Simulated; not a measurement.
# YbPb (CuAu type): zero-pressure volume and bulk modulus with revPBE + D3(BJ)

One table from this session's results is given with a row withheld; the runs are named, their logs left out.

Computed with an electronic-structure code (DFT revPBE + D3(BJ), scalar-relativistic, plane waves, PAW, unless a step's input says otherwise).

1 further run of the same task is left out (set aside as unsound or not needed).

### The structure to begin with

The structure is tetragonal, space group P4/mmm (No. 123). Conventional cell: a = 3.548 Å, b = 3.548 Å, c = 4.563 Å, α = 90.00°, β = 90.00°, γ = 90.00°. Around Yb (site symmetry 4/mmm) lie 8 Pb at 3.39 Å and 4 Yb at 3.55 Å. Around Pb (site symmetry 4/mmm) lie 8 Yb at 3.39 Å and 4 Pb at 3.55 Å.

Structure file:

```
Yb Pb
1.0
     3.54794    0.00000    0.00000
     0.00000    3.54794    0.00000
     0.00000    0.00000    4.56327
Yb Pb
1 1
Direct
  0.00000 0.00000 0.00000
  0.50000 0.50000 0.50000
```

At PBE, an earlier run found 0.77 GPa for this cell of 28.721 Å³/atom (8×8×6 mesh), a metal on this mesh.

Set-up of the first run:

input.yaml

```yaml
crystal:
  lattice:
    - [3.5479387228, 0.0, 0.0]
    - [0.0, 3.5479387228, 0.0]
    - [0.0, 0.0, 4.5632663618]
  atoms:
    - { symbol: Yb, position: [0.0, 0.0, 0.0] }
    - { symbol: Pb, position: [0.5, 0.5, 0.5] }
basis:
  ecutwfc: 420
  ecutrho_ratio: 4
kpoints:
  mp_grid: { grid: [8, 8, 6] }
hamiltonian:
  xc: revpbe
  dispersion: d3bj
scf:
  occupations: { method: gaussian, width: 0.05 }
output:
  forces: true
  stress: true
  eigenvalues: true
relax:
  f_tol: 0.02
  max_steps: 40
  cell: { stress_tol: 0.2, fix: [volume] }
```

Started as:

```sh
> dft run input.yaml --threads 4 --pin off --max-ram 6144MiB --backend cpu --events-out ev --progress --plain --runs-dir out
```

Steps of the session up to this table: At the given cell; Stepping to 28.328 Å³/atom; Stepping to 27.270 Å³/atom; Stepping to 27.271 Å³/atom; Volume × 0.98 of the new zero; Volume × 1.02 of the new zero; Volume × 0.96 of the new zero; Volume × 1.04 of the new zero.

One of the session's tables, all rows but one given; the rest of the session is left out.

| volume (Å³/atom) | energy (meV/atom) | pressure (GPa) |
| --- | --- | --- |
| 26.181 | 6.03 | 1.95 |
| 26.726 | ? | ? |
| 27.271 | 0.00 | -0.06 |
| 27.817 | 1.68 | -0.89 |
| 28.362 | 5.93 | -1.62 |

Q: Estimate the row for volume (Å³/atom) = 26.726 from the others.

Worked estimate for «energy (meV/atom)». A straight line through the neighbours (26.181, 6.03) and (27.271, 0.00) gives 6.03 + (0.00 − 6.03) × (26.726 − 26.181) / (27.271 − 26.181) = 3.02; a parabola fitted to 3 rows on both sides gives 1.45.

The run gave: energy (meV/atom): 1.34; pressure (GPa): 0.89. In «energy (meV/atom)» the line misses by +1.68 and the parabola by +0.11.

volume (Å³/atom), energy (meV/atom) and a bar:
```
    26.18        6.0 ##############################
    26.73        1.3 #######
    27.27        0.0 
    27.82        1.7 ########
    28.36        5.9 ##############################
```

Caveats from the session: Spin–orbit coupling is left out, though the cell holds Pb; in elements this heavy it can shift levels and gaps by tenths of an eV.

Run times: 9 of the runs behind this (inputs of 2 atoms) took 2 to 4.8 s of wall time each (median 3 s), on 4 threads of Intel Xeon Platinum 8488C (Sapphire Rapids). Of these: PBE fixed-volume relaxation, 3.8 s. The hosts were shared, so the times are rough. The program was a development build.
